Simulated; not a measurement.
## Bands of LuN

```xyz
2
Lattice="0.0000 2.3808 2.3808 2.3808 0.0000 2.3808 2.3808 2.3808 0.0000" Properties=species:S:1:pos:R:3 pbc="T T T"
Lu    0.0000    0.0000    0.0000
N     2.3808    2.3808    2.3808
```

Atoms are numbered in the order listed.

The cell was built from the rocksalt type and relaxed in the same program, and has space group Fm-3m; it needn't be a known or the stable phase.

No spin–orbit coupling, which matters for the heavy atoms here.

Method: DFT, PBE, all-electron LAPW, scalar-relativistic.

The runs use a Γ-centred 12×12×12 k mesh, Fermi–Dirac smearing of 0.05 eV, basis error target 0.5 meV/atom, no spin polarisation.

Points in fractions of the reciprocal vectors of this cell: Γ (0, 0, 0), X (0.5, 0, 0.5), U (0.625, 0.25, 0.625), K (0.375, 0.375, 0.75), L (0.5, 0.5, 0.5), W (0.5, 0.25, 0.75). The path joins them by straight lines in the order Γ–X–U–K–Γ–L–W–X; legs that retrace an earlier one aren't tabulated. Energies are in eV from the Fermi level.

(1) Metal or insulator at this level of theory?

(2) Tabulate bands 21 to 27, counted from the lowest band of the run, along the path.

Answers

(1) No gap opens: metallic or semimetallic.

(2) 
```
k (1/Å)  point  band 21  band 22  band 23  band 24  band 25  band 26  band 27
   0.00      Γ    -3.23     0.05     0.05     0.05     3.22     3.22     3.22
   0.19           -3.24    -0.66    -0.10    -0.10     2.97     3.60     3.60
   0.38           -3.25    -1.81    -0.38    -0.38     2.35     4.30     4.54
   0.57           -3.27    -2.60    -0.59    -0.59     1.61     4.90     5.75
   0.75           -3.29    -2.96    -0.69    -0.69     0.93     5.62     6.60
   0.94           -3.29    -3.03    -0.68    -0.68     0.40     6.43     7.03
   1.13           -3.29    -2.64    -0.64    -0.64     0.06     7.21     7.36
   1.32      X    -3.28    -2.38    -0.62    -0.62    -0.06     7.48     7.58
   1.39           -3.28    -2.38    -0.78    -0.64     0.11     7.54     7.63
   1.45           -3.28    -2.38    -1.08    -0.73     0.41     7.69     7.76
   1.52           -3.28    -2.39    -1.41    -0.85     0.75     7.93     7.95
   1.59           -3.28    -2.39    -1.75    -1.02     1.13     7.76     8.18
   1.65           -3.28    -2.39    -2.08    -1.20     1.55     7.40     8.23
   1.72           -3.27    -2.40    -2.39    -1.40     2.00     7.05     8.00
   1.79      U    -3.27    -2.69    -2.39    -1.59     2.48     6.71     7.75
   1.90           -3.26    -2.81    -2.37    -1.74     2.84     6.25     7.86
   2.02           -3.25    -2.89    -2.33    -1.91     3.38     5.52     8.11
   2.13           -3.24    -2.93    -2.29    -2.04     4.03     4.76     8.28
   2.25           -3.24    -2.93    -2.29    -2.04     4.03     4.76     8.28
   2.36           -3.25    -2.89    -2.33    -1.91     3.38     5.52     8.11
   2.48           -3.26    -2.81    -2.37    -1.74     2.84     6.25     7.86
   2.59      K    -3.27    -2.69    -2.39    -1.59     2.48     6.71     7.75
   2.79           -3.26    -3.16    -2.30    -2.10     4.12     5.75     6.88
   2.99           -3.25    -3.14    -2.35    -2.07     4.92     5.67     5.94
   3.19           -3.25    -2.98    -2.22    -1.69     4.25     5.05     6.01
   3.39           -3.24    -2.55    -1.75    -1.18     3.73     4.29     5.35
   3.59           -3.24    -1.69    -1.06    -0.61     3.40     3.71     4.39
   3.79           -3.23    -0.59    -0.32    -0.14     3.25     3.35     3.56
   3.99      Γ    -3.23     0.05     0.05     0.05     3.22     3.22     3.22
   4.16           -3.23    -0.38    -0.16    -0.16     3.26     3.37     3.37
   4.32           -3.23    -1.25    -0.66    -0.66     3.34     3.78     3.78
   4.48           -3.23    -2.14    -1.24    -1.24     3.56     4.40     4.40
   4.65           -3.23    -2.79    -1.79    -1.79     3.98     5.16     5.16
   4.81           -3.23    -3.09    -2.25    -2.25     4.60     5.97     5.97
   4.97           -3.23    -3.20    -2.59    -2.59     5.38     6.64     6.64
   5.14      L    -3.23    -3.23    -2.73    -2.73     5.98     6.68     6.91
   5.27           -3.25    -3.24    -2.69    -2.67     5.91     6.06     6.93
   5.40           -3.26    -3.24    -2.59    -2.52     5.44     5.67     7.05
   5.54           -3.27    -3.24    -2.47    -2.33     4.94     5.29     7.32
   5.67           -3.24    -3.23    -2.37    -2.16     4.59     4.86     7.73
   5.80           -3.24    -3.01    -2.29    -2.06     4.37     4.51     8.20
   5.94           -3.24    -2.67    -2.24    -2.10     4.26     4.30     8.21
   6.07      W    -3.24    -2.41    -2.23    -2.23     4.23     4.23     8.13
   6.16           -3.24    -2.34    -2.31    -2.11     3.45     5.02     8.08
   6.26           -3.25    -2.36    -2.14    -1.95     2.70     5.81     7.96
   6.35           -3.26    -2.38    -1.82    -1.74     2.00     6.59     7.82
   6.45           -3.27    -2.39    -1.49    -1.43     1.34     7.33     7.70
   6.54           -3.28    -2.39    -1.18    -1.03     0.75     7.61     8.00
   6.64           -3.28    -2.38    -0.85    -0.73     0.23     7.54     7.72
   6.73      X    -3.28    -2.38    -0.62    -0.62    -0.06     7.48     7.58
```

Timing: the run behind this (2 atoms in its input) took 22 s of wall time on one thread of Intel Xeon Platinum 8488C (Sapphire Rapids). The command was `dft run input.yaml --threads 1 --pin off --max-ram 2048MiB --backend cpu --events-out ev --progress --plain --runs-dir out`. The host was shared, so the time is rough. The program was a development build.
